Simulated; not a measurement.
Charge transition levels of In started on a C site next to a C vacancy in diamond

Supercell of 63 atoms (a = 7.108 Å, b = 7.108 Å, c = 7.108 Å, α = 90.00°, β = 90.00°, γ = 90.00°), the single k point (¼, ¼, ¼) without its symmetry partners, the program with PAW and plane waves, without spin–orbit coupling. Each charge state was relaxed with PBEsol; where several starts ran, each row takes the lowest. The valence top and gap of the host come from its small cell on a dense mesh, with the band extrema sought between the mesh points, lined up by the mean potential. Energies hold the monopole and alignment terms (assumed dielectric constant 5.7) and put the Fermi level at the host's valence top.

PBEsol (host gap 4.03 eV):

```tsv
charge	energy less that of q = +2 (eV)	moment (μB)	nearest atoms to the placed atom or the middle of the vacant sites (Å)
+2	0.000	1.0	C 2.08, C 2.08, C 2.09, C 2.09
+1	-0.961	0.0	C 2.08, C 2.08, C 2.08, C 2.08
0	0.204	1.0	C 2.08, C 2.08, C 2.08, C 2.08
−1	2.333	2.0	C 2.08, C 2.08, C 2.08, C 2.08
```

Question: Where do the PBEsol transition levels lie? A level (q/q′) is [E(q′) − E(q)]/(q − q′).

Answer: Among the charges computed, from the valence top: (+2/+1) at -0.96 eV, below the gap; (+1/0) at 1.16 eV; (0/−1) at 2.13 eV.

A level within a few tenths of an eV of an edge may be shallow, or near the edge only because that functional's gap is too small. A cell of this size at one k point can't place a shallow carrier.

Each state relaxed from few starts and may have missed a lower structure; the structure can change with the charge, also beyond the atoms listed.

A level outside the gap means that one of its two charge states isn't stable for a Fermi level in the gap, in this cell.

Wall-clock times, where recorded: PBEsol single point (2 runs), 2 to 2.1 s each on one NVIDIA GB300 GPU, with 8 threads; PBEsol relaxation (4 runs, 63 atoms), 27 to 44 s each on 7 threads. They ran on 7 to 8 threads of Arm Neoverse V2, plus one NVIDIA GB300 GPU for 2 of the runs. Launch command of the longest: `dft run in.yaml --threads 7 --pin off --max-ram 13300MiB --runs-dir r --events-out ev --progress --plain`. Each time covers all that its run computed. The machines were shared with other jobs. The program was a development build.
